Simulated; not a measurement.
# MoWS4: further runs on a relaxed guess, part 2 of 3

Aim: for this structure of MoWS4, compute bands, density of states and charges, tighten the relaxation, test it by its phonons and get the carriers' masses.

DFT PBE, scalar-relativistic, plane waves, PAW.

## 4. Relaxing to 0.001 eV/Å, on the response runs' mesh and smearing

The input, input.yaml:

```yaml
crystal:
  lattice:
    - [3.1865141059, 0.0, 0.0]
    - [-1.5932570529, 2.7596021652, 0.0]
    - [0.0, 0.0, 14.7923866624]
  atoms:
    - { symbol: Mo, position: [0.3333333333, 0.6666666667, 0.0] }
    - { symbol: W, position: [0.6666666667, 0.3333333333, 0.5] }
    - { symbol: S, position: [0.3333333333, 0.6666666667, 0.3937581784] }
    - { symbol: S, position: [0.6666666667, 0.3333333333, 0.8943943357] }
    - { symbol: S, position: [0.3333333333, 0.6666666667, 0.6062418216] }
    - { symbol: S, position: [0.6666666667, 0.3333333333, 0.1056056643] }
basis:
  ecutwfc: 420
kpoints:
  mp_grid: { grid: [12, 12, 2] }
hamiltonian:
  xc: pbe
scf:
  occupations: { method: fixed }
output:
  forces: true
  stress: true
  eigenvalues: true
relax:
  adjacent_minimum: "off"
  f_tol: 0.001
  max_steps: 60
  cell: { stress_tol: 0.01 }
```

Launch:

```console
$ dft run input.yaml --threads 1 --pin off --max-ram 2560MiB --backend cpu --events-out ev --progress --plain --runs-dir out
```

Log:

```text
Warning: RAYON_NUM_THREADS=1 ignored (pool sized by the plan → 1); use --threads N
Engine: dft, x86_64-unknown-linux-gnu
Pseudopotentials: kind: paw
Pseudopotential: Mo, paw, valence charge 14, recommended cutoff 420 eV (normal), Mo.paw
Pseudopotential: W, paw, valence charge 14, recommended cutoff 420 eV (normal), W.paw
Pseudopotential: S, paw, valence charge 6, recommended cutoff 420 eV (normal), S.paw
Functional definition: PBE
  parameter kappa = 0.804
  parameter beta = 0.06672455060314922
  exchange = pbe_x(kappa = kappa, mu = beta*pi^2/3)
  correlation = pbe_c(beta = beta)
Crystal: 6 atoms, lattice volume = 130.077 Å³
Basis set: ecut = 420 eV, 2581 PW (Γ), exchange–correlation on 48×48×200 points (8 copies of the dense FFT grid, shifted against one another)
Bands: 32, of which v1, the nominal top of the filled ones, is band 26 counted from 1 (25 counted from 0)
Symmetry: 12 space group operations
Space group: P-6m2 (ITA 187), of the structure as read, at distance tolerance 5.1e-5 Å
k-points: 38 of 288 (time reversal used)
Non-local potential: Mo, projectors of the file, l = 0: 3, l = 1: 2, l = 2: 2, l = 3: 1
Non-local potential: W, projectors of the file, l = 0: 3, l = 1: 2, l = 2: 2, l = 3: 1
Non-local potential: S, projectors of the file, l = 0: 2, l = 1: 2, l = 2: 2
PAW form: soft (Blöchl's): semilocal exchange-correlation on the pseudo side does not see the compensation charge
PAW one-centre angular grid: Mo, 590 points (default); XC on 64 Gauss nodes
PAW one-centre angular grid: W, 590 points (default); XC on 64 Gauss nodes
PAW one-centre angular grid: S, 110 points (default); XC on 64 Gauss nodes
Initial density: superposition of atomic densities (neutral atoms: chi_scale 0, normalization atom), corrected by the library's trained network
Initial wavefunctions: pseudopotential atomic-orbital guess
Functional: x = pbe(κ = 0.804, μ = 0.2195149727645171), c = pbe(β = 0.06672455060314922)
SCF iter   1: F=—  HF=-18954.253422 eV  |F-HF|=—  |Δ(HF+E_count)|=         —  Δρ=5.14e-3  dr2=3.68e-2  ethr=1.77e-3  ⟨swp⟩=5.1  Hψ=5019  notcnv=0  defer=89
preconditioner: auto → Resta (q_TF=auto, 2.342 Å⁻¹)  ε∞=7.0  [insulator: Δε(μ)=1.446 eV  Ē_g=7.963 eV  n_scr=28 (ndim 8)  ℏωp=19.5 eV  f_vac=0.185  ε∞_Penn≈7.0]
SCF iter   2: F=—  HF=-18954.258285 eV  |F-HF|=—  |Δ(HF+E_count)|=   4.86e-3  Δρ=2.77e-3  dr2=5.86e-3  ethr=7.07e-5  ⟨swp⟩=2.0  Hψ=1954  notcnv=0  defer=145
SCF iter   3: F=—  HF=-18954.261668 eV  |F-HF|=—  |Δ(HF+E_count)|=   3.38e-3  Δρ=1.27e-3  dr2=2.51e-3  ethr=1.13e-5  ⟨swp⟩=2.2  Hψ=1778  notcnv=0  defer=152
SCF iter   4: F=—  HF=-18954.262407 eV  |F-HF|=—  |Δ(HF+E_count)|=   7.39e-4  Δρ=3.60e-4  dr2=8.67e-4  ethr=4.84e-6  ⟨swp⟩=2.2  Hψ=1765  notcnv=0  defer=152
SCF iter   5: F=—  HF=-18954.262288 eV  |F-HF|=—  |Δ(HF+E_count)|=   1.19e-4  Δρ=1.98e-4  dr2=3.10e-4  ethr=1.67e-6  ⟨swp⟩=2.1  Hψ=1435  notcnv=0  defer=109
SCF iter   6: F=—  HF=-18954.262165 eV  |F-HF|=—  |Δ(HF+E_count)|=   1.23e-4  Δρ=6.96e-5  dr2=4.35e-5  ethr=5.97e-7  ⟨swp⟩=2.1  Hψ=1622  notcnv=0  defer=86
SCF iter   7: F=—  HF=-18954.262076 eV  |F-HF|=—  |Δ(HF+E_count)|=   8.93e-5  Δρ=2.39e-5  dr2=3.66e-6  ethr=8.37e-8  ⟨swp⟩=2.1  Hψ=1730  notcnv=0  defer=74
SCF iter   8: F=—  HF=-18954.262075 eV  |F-HF|=—  |Δ(HF+E_count)|=   7.95e-7  Δρ=1.14e-5  dr2=7.94e-7  ethr=7.04e-9  ⟨swp⟩=2.1  Hψ=1674  notcnv=0  defer=74
SCF iter   9: F=-18954.262075 eV  HF=-18954.262075 eV  |F-HF|=1.41e-8  |Δ(HF+E_count)|=   1.17e-7  Δρ=3.94e-6  dr2=3.57e-8  ethr=1.92e-10  ⟨swp⟩=10.9  Hψ=7007  notcnv=0
SCF 1 converged in 9 iterations: F = -18954.262075 eV  dr2 = 3.57e-8
relax step   1: F+E_penalty+E_count = -18954.26207534 eV  Δ(F+E_penalty+E_count) = +0.000e0 eV  max|allowed force component| = 8.055e-4 eV/Å  Δτ_max = 0.0000 Å  P = -0.004 GPa  Ω = 130.077 Å³  (9 SCF iters, dr2 threshold 1.00e-7 eV, accepted)
Initial density: handed on by an earlier stage of this run
Initial wavefunctions: pseudopotential atomic-orbital guess (no wavefunctions were taken with the density)
iter 1 solved again at ethr=2.75e-7 eV; its pass at ethr=3.10e-3 eV (dr2=1.43e-4 eV) is discarded
SCF iter   1: F=—  HF=-18954.262147 eV  |F-HF|=—  |Δ(HF+E_count)|=         —  Δρ=4.28e-6  dr2=4.19e-8  ethr=2.75e-7  ⟨swp⟩=4.1  Hψ=8366  notcnv=0  defer=152
eigensolver tolerance schedule: the retry pair's looser diagonalisation over-reported the residual by 3406.83 of it (diagonalisation noise at 0.43 of the residual, at the tolerance the schedule requests for it); recorded, not acted on — ethr = c·dr2/N_el stays at c = 1.0e-1
preconditioner: auto → Resta (q_TF=auto, 2.342 Å⁻¹)  ε∞=7.0  [insulator: Δε(μ)=1.322 eV  Ē_g=7.980 eV  n_scr=28 (ndim 8)  ℏωp=19.5 eV  f_vac=0.182  ε∞_Penn≈7.0]
SCF iter   2: F=—  HF=-18954.262075 eV  |F-HF|=—  |Δ(HF+E_count)|=   7.14e-5  Δρ=2.32e-6  dr2=1.59e-8  ethr=8.06e-11  ⟨swp⟩=3.5  Hψ=2864  notcnv=0  defer=112
SCF iter   3: F=—  HF=-18954.262075 eV  |F-HF|=—  |Δ(HF+E_count)|=   8.60e-9  Δρ=1.46e-6  dr2=8.38e-9  ethr=3.06e-11  ⟨swp⟩=2.2  Hψ=1539  notcnv=0  defer=112
SCF iter   4: F=—  HF=-18954.262075 eV  |F-HF|=—  |Δ(HF+E_count)|=   8.33e-9  Δρ=8.00e-7  dr2=2.37e-9  ethr=1.61e-11  ⟨swp⟩=2.0  Hψ=1688  notcnv=0  defer=112
SCF iter   5: F=—  HF=-18954.262075 eV  |F-HF|=—  |Δ(HF+E_count)|=  7.28e-12  Δρ=4.22e-7  dr2=9.12e-10  ethr=4.56e-12  ⟨swp⟩=2.0  Hψ=1648  notcnv=0  defer=112
SCF iter   6: F=—  HF=-18954.262075 eV  |F-HF|=—  |Δ(HF+E_count)|=  9.46e-11  Δρ=1.26e-7  dr2=1.31e-10  ethr=1.75e-12  ⟨swp⟩=2.0  Hψ=1528  notcnv=0  defer=112
SCF iter   7: F=—  HF=-18954.262075 eV  |F-HF|=—  |Δ(HF+E_count)|=  3.27e-11  Δρ=5.14e-8  dr2=2.87e-11  ethr=1.00e-12  ⟨swp⟩=1.4  Hψ=1193  notcnv=0  defer=112
SCF iter   8: F=—  HF=-18954.262075 eV  |F-HF|=—  |Δ(HF+E_count)|=  7.28e-12  Δρ=2.68e-8  dr2=6.18e-12  ethr=1.00e-12  ⟨swp⟩=1.0  Hψ=1158  notcnv=0  defer=112
SCF iter   9: F=-18954.262075 eV  HF=-18954.262075 eV  |F-HF|=7.28e-12  |Δ(HF+E_count)|=    0.00e0  Δρ=6.60e-9  dr2=2.70e-13  ethr=1.00e-12  ⟨swp⟩=12.9  Hψ=6771  notcnv=0
SCF 2 converged in 9 iterations: F = -18954.262075 eV  dr2 = 2.70e-13
relax step   2: F+E_penalty+E_count = -18954.26207535 eV  Δ(F+E_penalty+E_count) = -1.477e-8 eV  max|allowed force component| = 8.504e-4 eV/Å  Δτ_max = 0.0000 Å  P = -0.004 GPa  Ω = 130.077 Å³  stress off target by 6.37e-3 GPa  SCF on the basis re-selected at this cell (its energy is not comparable with the rows above)  (9 SCF iters)
basis re-selected at this cell: Δ(F+E_penalty+E_count) = -1.477e-8 eV, ΔP = -0.000 GPa vs the last step (what re-selecting the basis moved, of the pressure what is left beyond the Pulay correction that the steps carried, after the strain that the cell walked since its last selection, with what the two solves' SCF thresholds leave and, on support functions, any second-order correction that the steps lacked; it is no measure of the basis error at this ecutwfc). This SCF's stress stands 6.37e-3 GPa from its target on what of the cell is left free (relax.cell.stress_tol is 1.00e-2 GPa) and its largest allowed force component is 8.50e-4 eV/Å (relax.f_tol is 1.00e-3 eV/Å): within both
SCF converged after 9 iterations
Free energy (F): -18954.262075 eV
Harris-Foulkes:  -18954.262075 eV  (|F-HF|=7.28e-12)
Internal energy: -18954.262075 eV  (E = F + TS)
E sigma→0 (E₀):  -18954.262075 eV
Fermi energy:    7.930974 eV
--- Per-component energies (eV) ---
  E_band       = -494.144358
  E_kinetic    = 1319.883113
  E_local      = -5580.618768  (includes V_loc(G=0)·N_el)
  E_nonlocal   = 256.310378
  E_hartree    = 2308.622700
  E_xc         = -839.686540
  E_vxc        = -818.677632  (∫ρ·V_xc dr)
  E_paw        = -14164.526141  (= ΣΔE_a)
  E_vpaw       = -288.286804  (= ΣTr[D̂ρ^β])
  E_aug_tail   = -0.000017  (compensation charges beyond the density's cutoff)
  E_ewald      = -2254.246799
  E_smearing   = -0.000000  (= −TS)
  E_closure    = 0.000000  (closes the sum)
  Σ components = -18954.262075   (vs F -18954.262075, Δ=0.00e0)
--- Forces (eV/Å), atoms counted from 1 ---
  atom   1  Mo    -0.00000000    -0.00000000     0.00000000
  atom   2  W     -0.00000000    -0.00000000     0.00000000
  atom   3  S     -0.00000000    -0.00000000     0.00085038
  atom   4  S      0.00000000    -0.00000000     0.00064492
  atom   5  S     -0.00000000    -0.00000000    -0.00085038
  atom   6  S      0.00000000    -0.00000000    -0.00064492
  max |Σ_I F_I| component: 1.25e-16 eV/Å
--- Stress (GPa, compression-positive) ---
       -0.006371       0.000000       0.000000
        0.000000      -0.006371       0.000000
        0.000000       0.000000       0.001027
  P = ⅓ Tr σ = -0.0039 GPa (-0.039 kbar)
--- Band table (eV; the first three rows and the last of 38) ---
  k-point 0: bands = ["-66.1382", "-53.2714", "-30.4111", "-30.2618", "-30.2618", "-27.4051", "-27.2024", "-27.2024", "-6.9034", "-6.4689", "-5.2835", "-5.1614", "1.4963", "2.0277", "4.9876", "4.9876", "4.9927", "4.9927", "5.4926", "6.0944", "6.0957", "6.0957", "6.2124", "6.2124", "7.4831", "7.9310", "10.3531", "10.3531", "10.6019", "10.6019", "10.7003", "10.7003"]
  k-point 1: bands = ["-66.1382", "-53.2714", "-30.4110", "-30.2618", "-30.2618", "-27.4051", "-27.2024", "-27.2024", "-6.9032", "-6.4692", "-5.2805", "-5.1642", "1.5075", "2.0108", "4.9877", "4.9877", "4.9927", "4.9927", "5.7069", "5.8247", "6.0957", "6.0957", "6.2124", "6.2124", "7.6500", "7.8267", "10.3531", "10.3531", "10.6020", "10.6020", "10.7003", "10.7003"]
  k-point 2: bands = ["-66.1371", "-53.2690", "-30.4070", "-30.2843", "-30.2670", "-27.4002", "-27.2276", "-27.2082", "-6.7900", "-6.3672", "-5.2415", "-5.1199", "1.6320", "2.1445", "4.6913", "4.7658", "5.0984", "5.0995", "5.1665", "5.4773", "5.9337", "6.0341", "6.3218", "6.5715", "7.4559", "7.8372", "10.2226", "10.3252", "10.4868", "10.5315", "10.5968", "10.6056"]
  k-point 37: bands = ["-66.1198", "-53.2300", "-30.5063", "-30.4739", "-30.3429", "-27.4784", "-27.4360", "-27.3220", "-4.4920", "-4.3782", "-4.3527", "-4.2693", "2.1006", "2.2247", "2.4992", "3.0381", "3.3664", "3.5557", "3.9480", "4.0574", "4.6005", "4.7475", "5.4585", "5.4641", "7.5832", "7.8242", "9.2526", "9.6384", "10.6627", "11.1224", "11.1543", "11.8301"]
--- Relaxed structure (1 steps of the walk, 1 accepted, 1 SCFs on fresh bases) ---
  F+E_penalty+E_count = -18954.26207535 eV   max|allowed force component| = 8.504e-4 eV/Å   (the final SCF, on the basis selected at the relaxed cell)
  cell:  # Å, volume = 130.0770 Å³
    - [3.186514105884494, -2.8867546167621112e-11, 0.0]
    - [-1.5932570529172472, 2.7596021652278626, 0.0]
    - [0.0, 0.0, 14.7923866624]
  atoms:
    - { symbol: Mo, position: [0.33333333333333337, 0.6666666666666667, 0.0] }
    - { symbol: W, position: [0.6666666666666667, 0.33333333333333337, 0.5] }
    - { symbol: S, position: [0.33333333333333337, 0.6666666666666667, 0.3937581784] }
    - { symbol: S, position: [0.6666666666666667, 0.33333333333333337, 0.8943943357] }
    - { symbol: S, position: [0.33333333333333337, 0.6666666666666667, 0.6062418216] }
    - { symbol: S, position: [0.6666666666666667, 0.33333333333333337, 0.1056056643] }
```

Wall time 17 s (1 thread of Intel Xeon 6975P-C (Granite Rapids), shared host); peak memory 0.5 GiB.

The steps of the relaxation:

```csv
step,E - E(step 1) (eV/cell),largest force component (eV/Å),pressure (GPa),volume (Å³)
1,0.0000,0.0008,0.00,130.08
2,0.0000,0.0008,0.00,130.08
```

Step 1 is the start. Step 2 repeats the geometry before it on a plane-wave basis chosen anew for that cell, so its energy need not be comparable with the rows above.

|  | before | after | change |
| --- | --- | --- | --- |
| a (Å) | 3.187 | 3.187 | 0.0 % |
| b (Å) | 3.187 | 3.187 | 0.0 % |
| c (Å) | 14.792 | 14.792 | 0.0 % |
| volume (Å³/atom) | 21.68 | 21.68 | 0.0 % |
| shortest distance (Å) | 2.413 | 2.413 | 0.0 % |
| space group (0.01 Å) | P-6m2 | P-6m2 | same |

The run keeps the 12 symmetry operations of the start, so it could not have lowered the symmetry.

(Part 2 of 3 ends here.)
